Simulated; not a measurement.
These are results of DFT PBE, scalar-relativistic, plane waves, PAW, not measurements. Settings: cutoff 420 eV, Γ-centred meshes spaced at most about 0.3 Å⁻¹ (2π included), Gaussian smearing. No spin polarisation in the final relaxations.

These are static total energies at zero pressure.

Two forms of LiGaCl4 were relaxed alike.

A.

```
Li Ga Cl
1.0
     7.08000    0.00000    0.00000
     0.00000    7.08000    0.00000
     0.00000    0.00000   12.13559
Li Ga Cl
2 2 8
Direct
  0.50000 0.00000 0.00000
  0.00000 0.50000 0.50000
  0.00000 0.00000 0.25000
  0.00000 0.00000 0.75000
  0.26096 0.00000 0.15115
  0.73904 0.00000 0.15115
  0.26096 0.00000 0.84885
  0.73904 0.00000 0.84885
  0.00000 0.26096 0.34885
  0.00000 0.73904 0.34885
  0.00000 0.26096 0.65115
  0.00000 0.73904 0.65115
```

B.

```
Li Ga Cl
1.0
     5.74465    0.00000    0.00000
     0.00000    5.74314    0.00000
    -0.04094    0.00000   10.62130
Li Ga Cl
2 2 8
Direct
  0.50000 0.00035 0.50000
  0.00000 0.50033 0.00000
  0.00062 0.00058 0.74991
  0.99938 0.00058 0.25009
  0.23666 0.78420 0.63414
  0.76437 0.21769 0.63376
  0.23563 0.21769 0.36624
  0.76334 0.78420 0.36586
  0.21721 0.23589 0.86684
  0.78396 0.76350 0.86487
  0.78279 0.23589 0.13316
  0.21604 0.76350 0.13513
```

Question: Which would you expect to be lower, and how large is the difference?

Answer: B is lower, by 109 meV/atom. A has space group P4_2/mmc (No. 131), 50.7 Å³/atom and a gap of 3.75 eV on its mesh; B has space group P2 (No. 3), 29.2 Å³/atom and a gap of 4.23 eV. The denser one is the lower, and pressure would at first widen the difference. In A, Li is surrounded by 4 Cl at 2.50 Å; around Ga lie 4 Cl at 2.20 Å; Cl has 1 Ga at 2.20 Å and 1 Li at 2.50 Å. In B, around Li on its first site lie 4 Cl at 2.42 Å; Ga has 4 Cl at 2.21–2.22 Å; Cl on its first site is surrounded by 1 Ga at 2.22 Å and 1 Li at 2.42 Å; 4 more sites not described. Both come from invented guesses.

Kohn–Sham gaps at this level usually fall short of measured ones. Cells relaxed within their symmetry can be saddle points. The P2 cell of LiGaCl4 came from shaking the P4_2/mmc one.

Of two of the runs behind this (PBE cell relaxation; inputs of 12 atoms), the shorter took 1.7 min of wall time and the longer 2.4 min, on one thread of Arm Neoverse V1. Launch command: `dft run input.yaml --threads 1 --pin off --max-ram 2560MiB --backend cpu --events-out ev --progress --plain --runs-dir out`. The hosts were shared, so the times are rough. The program was a development build.
